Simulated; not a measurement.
## LiBe: from a trial structure to a relaxed crystal

Theory: DFT PBE, scalar-relativistic, plane waves, PAW.

The start puts LiBe on the sites of a reported FeO cell (R-3m, No. 166), with Li in place of Fe, Be in place of O, at a guessed volume.

Input of the last, converged step (default PAW datasets):

```yaml
crystal:
  lattice:
    - [1.2001033764, 0.6928800074, 4.3353884137]
    - [-1.2001033764, 0.6928800074, 4.3353884137]
    - [0.0, -1.3857600148, 4.3353884137]
  atoms:
    - { symbol: Li, position: [0.0, 0.0, 0.0] }
    - { symbol: Be, position: [0.5, 0.5, 0.5] }
basis:
  ecutwfc: 420
kpoints:
  mp_grid: { grid: [24, 24, 24] }
hamiltonian:
  xc: pbe
scf:
  occupations: { method: gaussian, width: 0.1 }
output:
  forces: true
  stress: true
  eigenvalues: true
relax:
  adjacent_minimum: "off"
  f_tol: 0.01
  max_steps: 80
  cell: { stress_tol: 0.05 }
```

Launched as:

```bash
dft run input.yaml --threads 1 --pin off --max-ram 2560MiB --backend cpu --events-out ev --progress --plain --runs-dir out
```

Time: 33 s on 1 thread of Arm Neoverse V1, on a shared host, peak memory 0.56 GiB.

The program printed at the end:

```
SCF converged after 3 iterations
Free energy (F): -296.929661 eV
Harris-Foulkes:  -296.929661 eV  (|F-HF|=1.83e-11)
Internal energy: -296.926735 eV  (E = F + TS)
E sigma→0 (E₀):  -296.928198 eV
Entropy (-TS):   -0.002926 eV (-1.463 meV/atom)
Fermi energy:    4.370703 eV
--- Per-component energies (eV) ---
  E_band       = -79.053194
  E_kinetic    = 41.193481
  E_local      = -117.029053  (includes V_loc(G=0)·N_el)
  E_nonlocal   = -28.672163
  E_hartree    = 36.457702
  E_xc         = -29.600883
  E_vxc        = -33.482015  (∫ρ·V_xc dr)
  E_paw        = -80.526177  (= ΣΔE_a)
  E_vpaw       = -13.978863  (= ΣTr[D̂ρ^β])
  E_aug_tail   = 0.000012  (compensation charges beyond the density's cutoff)
  E_ewald      = -118.749653
  E_smearing   = -0.002926  (= −TS)
  E_closure    = 0.000000  (closes the sum)
  Σ components = -296.929661   (vs F -296.929661, Δ=0.00e0)
--- Forces (eV/Å), atoms counted from 1 ---
  atom   1  Li     0.00000000     0.00000000     0.00000000
  atom   2  Be     0.00000000     0.00000000     0.00000000
  max |Σ_I F_I| component: 2.63e-31 eV/Å
--- Stress (GPa, compression-positive) ---
       -0.006158       0.000000       0.000000
        0.000000      -0.006158       0.000000
        0.000000       0.000000       0.049098
  P = ⅓ Tr σ = 0.0123 GPa (0.123 kbar)
--- Relaxed structure (1 steps of the walk, 1 accepted, 1 SCFs on fresh bases) ---
  F+E_penalty+E_count = -296.92966119 eV   max|allowed force component| = 9.203e-31 eV/Å   (the final SCF, on the basis selected at the relaxed cell)
  cell:  # Å, volume = 21.6300 Å³
    - [1.200103, 0.692880, 4.335388]
    - [-1.200103, 0.692880, 4.335388]
    - [0.0, -1.385760, 4.335388]
  atoms:
    - { symbol: Li, position: [0.0, 0.0, 0.0] }
    - { symbol: Be, position: [0.500000, 0.500000, 0.500000] }
```

Total energies depend on the potentials used, so only differences within one code and one set of settings carry meaning.

The result has space group R-3m (No. 166). Li has 6 Li at 2.40 Å and 6 Be at 2.57 Å; Be has 6 Be at 2.40 Å and 6 Li at 2.57 Å.

Against the elements it lies at 0.26 eV/atom. Energies over the elements count from the elements' standard structures at the same level, with no empirical corrections.

The k mesh leaves about 4 meV/atom of noise in metals.

Symmetry constrained the relaxation, so the result can be a saddle point.